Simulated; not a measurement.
# BP: a short molecular-dynamics run

What does BP do over 60 steps of 1 fs at constant energy, with velocities drawn for 1200 K? The cell is a defect cell of 8 atoms, taken as it stands, without a relaxation.

Program: an electronic-structure code. Level of theory: DFT PBE, plane waves, PAW, scalar-relativistic, no spin polarisation. These are calculated values, not measurements.

## Step 1: Starting point

The cell holds 8 atoms (B4P4): a = 5.650 Å, b = 5.525 Å, c = 3.175 Å, α = 90.82°, β = 91.23°, γ = 70.06°.

Structure file:

```xyz
8
Lattice="-2.3483 2.2639 4.6129 2.2019 -2.2573 4.5364 2.2523 2.2378 -0.0349" Properties=species:S:1:pos:R:3 pbc="T T T"
P     1.0949    1.1254    1.1182
P     3.3043    1.1086    3.3848
B     1.0743    3.3468    3.4490
P     1.0488    1.1062    5.6974
B     2.1002    2.2376    9.1129
B     2.2422    0.0170    2.2685
P     2.1510    0.0217    6.8502
B     2.1530    2.2504    4.5472
```

## Step 2: The run

File input.yaml:

```yaml
crystal:
  lattice:
    - [-2.348278, 2.263876, 4.612874]
    - [2.201922, -2.257316, 4.536416]
    - [2.252348, 2.237844, -0.034949]
  atoms:
    - { symbol: P, position: [0.126163, 0.12204, 0.498357] }
    - { symbol: P, position: [0.129014, 0.622593, 0.99288] }
    - { symbol: B, position: [0.62445, 0.133009, 0.997978] }
    - { symbol: P, position: [0.621252, 0.628057, 0.499349] }
    - { symbol: B, position: [0.999715, 0.999947, 0.997195] }
    - { symbol: B, position: [0.003234, 0.500699, 0.509369] }
    - { symbol: P, position: [0.506102, 0.999313, 0.505729] }
    - { symbol: B, position: [0.504655, 0.496884, 0.996277] }
kpoints:
  mp_grid: { grid: [3, 3, 5] }
magnetization:
  spin_polarized: false
scf:
  occupations: { method: cold, width: 0.15 }
hamiltonian:
  pseudopotentials: { kind: paw }
  xc: pbe
basis:
  ecutwfc: 420
md:
  timestep: 1.0
  n_steps: 60
  ensemble: nve
  temperature: 1200.0
  initial_velocities: maxwell_boltzmann
  seed: 795182
```

On the command line:

```console
> dft run input.yaml --threads 2 --pin off --max-ram 2560MiB --backend cpu --events-out ev --progress --plain --runs-dir out
```

The log of the run (excerpt; [...] marks lines left out):

```text
Warning: md: disabling space-group detection — thermal motion breaks the input geometry's symmetry, so no spatial operation reduces the k-mesh or symmetrises the density; time reversal is kept, so that k and −k are solved as one point where they differ and the mesh holds both, and exact [...]
Warning: RAYON_NUM_THREADS=2 ignored (pool sized by the plan → 2); use --threads N
[...]
Pseudopotentials: kind: paw
Pseudopotential: P, paw, valence charge 5, recommended cutoff 420 eV (normal), P.paw
Pseudopotential: B, paw, valence charge 3, recommended cutoff 420 eV (normal), B.paw
Functional definition: PBE
[...]
Crystal: 8 atoms, lattice volume = 93.143 Å³
Basis set: ecut = 420 eV, 1819 PW (Γ), exchange–correlation on 80×80×48 points (8 copies of the dense FFT grid, shifted against one another)
Bands: 24, of which v1, the nominal top of the filled ones, is band 16 counted from 1 (15 counted from 0)
Symmetry: 1 space group operations
k-points: 23 of 45 (time reversal used)
[...]
SCF iter   1: F=—  HF=-3647.190708 eV  |F-HF|=—  |Δ(HF+E_count)|=         —  Δρ=2.52e-3  dr2=1.11e-2  ethr=1.77e-3  ⟨swp⟩=7.8  Hψ=3505  notcnv=0
[...]
md step     0: t =     0.00 fs  T =  1200.0 K  F+E_penalty+E_count = -3647.19756095 eV  E_kin = 1.085784 eV  conserved = -3646.11177696 eV  (12 SCF iters)
[...]
md step     1: t =     1.00 fs  T =  1283.5 K  F+E_penalty+E_count = -3647.27338199 eV  E_kin = 1.161325 eV  conserved = -3646.11205689 eV  (9 SCF iters)
[...]
SCF iter   9: F=—  HF=-3647.360429 eV  |F-HF|=—  |Δ(HF+E_count)|=         —  Δρ=6.69e-6  dr2=2.72e-8  ethr=7.87e-12  ⟨swp⟩=2.0  Hψ=851  notcnv=0
```

## Step 3: The output, continued

The log, continued (excerpt; [...] marks lines left out):

```text
SCF iter  10: F=-3647.360429 eV  HF=-3647.360429 eV  |F-HF|=9.18e-10  |Δ(HF+E_count)|=  1.84e-10  S|Δr|=  5.28e-10  Δρ=1.71e-6  dr2=2.34e-9  ethr=7.87e-12  ⟨swp⟩=3.0  Hψ=2279  notcnv=0
[...]
md step     2: t =     2.00 fs  T =  1379.3 K  F+E_penalty+E_count = -3647.36042987 eV  E_kin = 1.248062 eV  conserved = -3646.11236808 eV  (10 SCF iters)
[...]
md step    16: t =    16.00 fs  T =  1719.5 K  F+E_penalty+E_count = -3647.66805265 eV  E_kin = 1.555806 eV  conserved = -3646.11289992 eV  (4 SCF iters)
[...]
md step    30: t =    30.00 fs  T =   693.4 K  F+E_penalty+E_count = -3646.73875606 eV  E_kin = 0.627406 eV  conserved = -3646.11200369 eV  (7 SCF iters)
[...]
md step    44: t =    44.00 fs  T =  1237.3 K  F+E_penalty+E_count = -3647.23168370 eV  E_kin = 1.119522 eV  conserved = -3646.11281518 eV  (4 SCF iters)
[...]
Entropy (-TS):   -0.000896 eV (-0.112 meV/atom)
Fermi energy:    10.099681 eV
Step filling:    the computed levels leave a gap of 0.1861 eV = 1.2 smearing widths at the electron count; against every level under it full and every level over it empty, smearing changes F+E_penalty+E_count by +0.198 meV and its σ→0 estimate by +0.497 meV
[...]
--- Forces (eV/Å), atoms counted from 1 ---
  atom   1  P      1.54271376    -2.75096015    -2.99675094
  atom   2  P     -0.60201819    -1.43200175    -0.00726958
  atom   3  B      0.22186816     0.05794409    -1.26854937
  atom   4  P     -1.41224857     1.36146341    -2.20374328
  atom   5  B      0.07895252     1.59983434     0.34364128
  atom   6  B      1.04562770     1.86545952     0.67215058
  atom   7  P     -0.52084245    -0.98598748     4.54178613
  atom   8  B     -0.35405015     0.28423797     0.91875553
[...]
--- MD trajectory: 60 steps, t = 0.0 → 60.0 fs ---
  final state: T = 1416.5 K   F+E_penalty+E_count = -3647.39418374 eV   E_kin = 1.281643 eV
  conserved energy: peak-to-peak 2.696e-3 eV (3.370e-4 eV/atom) over 60.0 fs
```

Wall time 100 s (2 threads of Arm Neoverse V2, shared host); peak memory 0.35 GiB.

## Step 4: Frames and traces

One step in 3; energies are changes from step 0; msd is the mean square displacement from the start, the centre of mass held:

```
time (fs)  T (K)  potential energy change (meV/atom)  total energy change (meV/atom)  msd P (Å²)  msd B (Å²)
      0.0   1200                                 0.0                            0.00       0.000       0.000
      3.0   1482                               -32.0                           -0.11       0.001       0.003
      6.0   1773                               -65.1                           -0.21       0.003       0.011
      9.0   1950                               -85.0                           -0.24       0.009       0.024
     12.0   1955                               -85.6                           -0.24       0.018       0.038
     15.0   1798                               -67.7                           -0.17       0.030       0.052
     18.0   1547                               -39.3                           -0.08       0.045       0.062
     21.0   1305                               -11.8                           -0.04       0.060       0.067
     24.0   1105                                10.7                           -0.09       0.076       0.065
     27.0    906                                33.2                           -0.10       0.089       0.059
     30.0    693                                57.4                           -0.03       0.099       0.051
     33.0    555                                73.1                            0.07       0.104       0.042
     36.0    600                                68.0                            0.06       0.103       0.035
     39.0    819                                43.1                           -0.04       0.098       0.030
     42.0   1086                                12.8                           -0.12       0.088       0.030
     45.0   1301                               -11.5                           -0.13       0.075       0.034
     48.0   1447                               -28.0                           -0.12       0.061       0.040
     51.0   1541                               -38.6                           -0.11       0.047       0.046
     54.0   1594                               -44.7                           -0.16       0.036       0.050
     57.0   1565                               -41.4                           -0.21       0.027       0.050
     60.0   1416                               -24.6                           -0.18       0.021       0.047
```

time (fs), T (K) and a bar:
```
      0.0       1200 ##############
      3.0       1482 ####################
      5.0       1684 ########################
      8.0       1909 #############################
     10.0       1971 ##############################
     13.0       1919 #############################
     16.0       1719 #########################
     18.0       1547 #####################
     21.0       1305 ################
     23.0       1169 #############
     26.0        976 #########
     29.0        762 #####
     31.0        632 ##
     34.0        546 
     37.0        659 ##
     39.0        819 ######
     42.0       1086 ###########
     44.0       1237 ###############
     47.0       1406 ##################
     50.0       1514 ####################
     52.0       1564 #####################
     55.0       1596 ######################
     57.0       1565 #####################
     60.0       1416 ##################
```

## Step 5: Frames from the trajectory

Positions (Å) and forces (eV/Å):

```xyz
8
Lattice="-2.348 2.264 4.613 2.202 -2.257 4.536 2.252 2.238 -0.035" Properties=species:S:1:pos:R:3:forces:R:3 pbc="T T T" time_fs=8.0 T=1909 dE=-0.6430
P     1.135    1.129    1.094    0.153   -2.401   -0.719
P     3.318    1.025    3.413   -1.072    0.492   -1.350
B     0.995    3.397    3.513    1.635    0.850    1.213
P     1.021    1.178    5.661   -1.203    1.221   -2.903
B     2.080    2.174    9.129    1.447    0.628   -1.059
B     2.146   -0.128    2.176    0.671    0.934    1.914
P     2.190    0.064    6.931   -1.137   -1.457    2.371
B     2.162    2.313    4.421   -0.493   -0.267    0.534
8
Lattice="-2.348 2.264 4.613 2.202 -2.257 4.536 2.252 2.238 -0.035" Properties=species:S:1:pos:R:3:forces:R:3 pbc="T T T" time_fs=15.0 T=1798 dE=-0.5417
P     1.176    1.095    1.059   -1.089   -1.365    1.273
P     3.314    0.961    3.419   -1.790    0.809   -1.807
B     0.995    3.475    3.621    1.894   -0.263   -1.079
P     0.974    1.263    5.583    0.831   -1.270   -0.845
B     2.122    2.143    9.098    0.600    1.409    0.309
B     2.089   -0.218    2.174    1.084    1.696    1.388
P     2.210    0.077    7.044   -1.581   -0.331   -1.137
B     2.150    2.357    4.330    0.051   -0.686    1.899
8
Lattice="-2.348 2.264 4.613 2.202 -2.257 4.536 2.252 2.238 -0.035" Properties=species:S:1:pos:R:3:forces:R:3 pbc="T T T" time_fs=22.0 T=1234 dE=-0.0309
P     1.201    1.040    1.042   -1.009    0.410    2.116
P     3.285    0.908    3.398   -1.343    1.170   -1.120
B     1.073    3.544    3.685    0.719   -1.191   -2.287
P     0.938    1.330    5.492    1.151   -2.331    1.364
B     2.186    2.169    9.079   -1.082    0.802    1.233
B     2.078   -0.237    2.230    1.210    1.499   -0.105
P     2.207    0.084    7.142   -0.364    0.651   -3.047
B     2.140    2.371    4.317    0.719   -1.010    1.844
8
Lattice="-2.348 2.264 4.613 2.202 -2.257 4.536 2.252 2.238 -0.035" Properties=species:S:1:pos:R:3:forces:R:3 pbc="T T T" time_fs=30.0 T=693 dE=0.4588
P     1.213    0.987    1.061   -0.362    2.317    1.916
P     3.230    0.872    3.356    1.021    2.311    0.755
B     1.188    3.563    3.655   -1.884   -1.197   -0.179
P     0.916    1.366    5.413    0.643   -2.366    3.062
B     2.208    2.229    9.112   -1.404   -1.356   -0.007
B     2.122   -0.188    2.286   -0.171   -0.353   -1.433
P     2.200    0.106    7.197    1.477    1.404   -4.215
B     2.164    2.335    4.391    0.680   -0.760    0.102
8
Lattice="-2.348 2.264 4.613 2.202 -2.257 4.536 2.252 2.238 -0.035" Properties=species:S:1:pos:R:3:forces:R:3 pbc="T T T" time_fs=38.0 T=734 dE=0.4226
P     1.215    0.977    1.116   -1.283    2.598    0.263
P     3.195    0.881    3.329    2.700    2.505    1.926
B     1.213    3.519    3.607   -1.360   -0.299    0.887
P     0.908    1.354    5.394    0.612   -2.104    3.433
B     2.155    2.225    9.149   -0.339   -1.354   -0.458
B     2.159   -0.156    2.266   -1.032   -1.616   -1.210
P     2.218    0.151    7.171    0.832    0.197   -3.349
B     2.225    2.257    4.472   -0.130    0.073   -1.493
8
Lattice="-2.348 2.264 4.613 2.202 -2.257 4.536 2.252 2.238 -0.035" Properties=species:S:1:pos:R:3:forces:R:3 pbc="T T T" time_fs=45.0 T=1301 dE=-0.0917
P     1.196    1.010    1.170   -2.435    1.515   -1.107
P     3.205    0.927    3.333    2.104    0.295    0.776
B     1.172    3.465    3.603    0.304    1.084    0.798
P     0.912    1.310    5.431    1.407   -2.078    2.387
B     2.093    2.160    9.160    1.082   -0.064   -0.543
B     2.149   -0.193    2.197   -0.174   -0.166    0.872
P     2.246    0.195    7.094   -0.945   -1.602   -1.785
B     2.271    2.192    4.480   -1.344    1.015   -1.399
8
Lattice="-2.348 2.264 4.613 2.202 -2.257 4.536 2.252 2.238 -0.035" Properties=species:S:1:pos:R:3:forces:R:3 pbc="T T T" time_fs=52.0 T=1564 dE=-0.3300
P     1.143    1.064    1.207   -1.322   -0.660   -2.034
P     3.246    0.978    3.349    1.204   -1.648   -0.233
B     1.139    3.453    3.631    0.715    0.896   -0.113
P     0.936    1.234    5.504    1.344   -1.400    0.317
B     2.073    2.093    9.150    1.260    1.185   -0.414
B     2.130   -0.237    2.162    0.238    1.613    1.737
P     2.262    0.216    6.992   -1.452   -1.681    0.883
B     2.261    2.171    4.433   -1.987    1.695   -0.143
8
Lattice="-2.348 2.264 4.613 2.202 -2.257 4.536 2.252 2.238 -0.035" Properties=species:S:1:pos:R:3:forces:R:3 pbc="T T T" time_fs=60.0 T=1416 dE=-0.1966
P     1.062    1.112    1.210    1.543   -2.751   -2.997
P     3.314    1.008    3.365   -0.602   -1.432   -0.007
B     1.135    3.483    3.652    0.222    0.058   -1.269
P     0.983    1.126    5.590   -1.412    1.361   -2.204
B     2.109    2.077    9.120    0.079    1.600    0.344
B     2.125   -0.205    2.206    1.046    1.865    0.672
P     2.256    0.211    6.895   -0.521   -0.986    4.542
B     2.154    2.226    4.372   -0.354    0.284    0.919
```

## Step 6: Results

```
                             quantity                            value
                               length                 60 steps of 1 fs
     temperature, first and last step                  1200 and 1416 K
             temperature, second half  mean 1153 K, from 546 to 1596 K
        potential energy, second half       +5 meV/atom from the start
   largest change of the total energy                    0.25 meV/atom
mean square displacement, second half              P 0.070, B 0.041 Å²
```

In words: The temperature starts at 1200 K and averages 1153 K in the second half, where it ranges from 546 to 1596 K. The total energy strays from its start by at most 0.25 meV/atom, 0.2 % of the mean kinetic energy, which is good for a step of 1 fs. The farthest move is 0.42 Å, against a mean nearest distance of 1.9 Å at the start: no atom has changed site so far. Averages from a run of 60 fs with 8 atoms are rough.
